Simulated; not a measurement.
# Response of RuN to small distortions

```
CELL_PARAMETERS angstrom
0.00000 2.15263 2.15263
2.15263 0.00000 2.15263
2.15263 2.15263 0.00000
ATOMIC_POSITIONS crystal
Ru 0.00000 0.00000 0.00000
N 0.50000 0.50000 0.50000
```

Atoms are numbered in the order listed.

The cell was built from the rocksalt type and relaxed in the same program, and has space group Fm-3m; it needn't be a known or the stable phase.

Spin polarisation is left out, and whether a magnetic state lies lower isn't shown here.

All numbers below come from DFT, PBE, all-electron LAPW, scalar-relativistic.

Sampling and basis: a Γ-centred 14×14×14 k mesh, Fermi–Dirac smearing of 0.08 eV, basis error target 0.5 meV/atom, no spin polarisation.

The unchanged cell is at -0.07 GPa, so energy changes include a term −P ΔV where the volume moves.

In a metal, stresses and small energies carry noise from the k mesh.

x, y and z are the Cartesian axes of the cell as listed; fractional coordinates follow a strain, and an engineering shear is twice the off-diagonal strain component.

With z strained by +1.5 % at fixed volume: energy change under 1 meV/atom; stress change (xx, yy, zz, yz, xz, xy) 0.59, 0.59, -0.46, 0.00, 0.00, 0.00 GPa, compression positive.

Q: With this change (x and y strained by +1 %, z held), what becomes of the energy and stress?

A: Energy change +4 meV/atom; stress change (xx, yy, zz, yz, xz, xy) -5.74, -5.74, -5.53, 0.00, 0.00, 0.00 GPa, compression positive.

Q: With this change (atom 2 (N) moved by (0.1200, 0.0000, 0.0000) Å), what becomes of the energy and stress and forces?

A: Energy change -22 meV/atom; stress change (xx, yy, zz, yz, xz, xy) 4.75, 0.13, 0.13, 0.00, 0.00, 0.00 GPa, compression positive; change of the force on N2 (0.645, 0.000, 0.000) eV/Å.

Q: What force constant does this one finite step give for N2 along its displacement (all its periodic images move with it)?

A: k = −ΔF·u/|u|² = -5.37 eV/Å², so the force pushes the atom further, a sign of instability along this zone-centre pattern.

Timing: 4 timed runs behind this (inputs of 2 atoms) took 21 to 96 s of wall time each, on one thread (processor not recorded). The program was a development build.
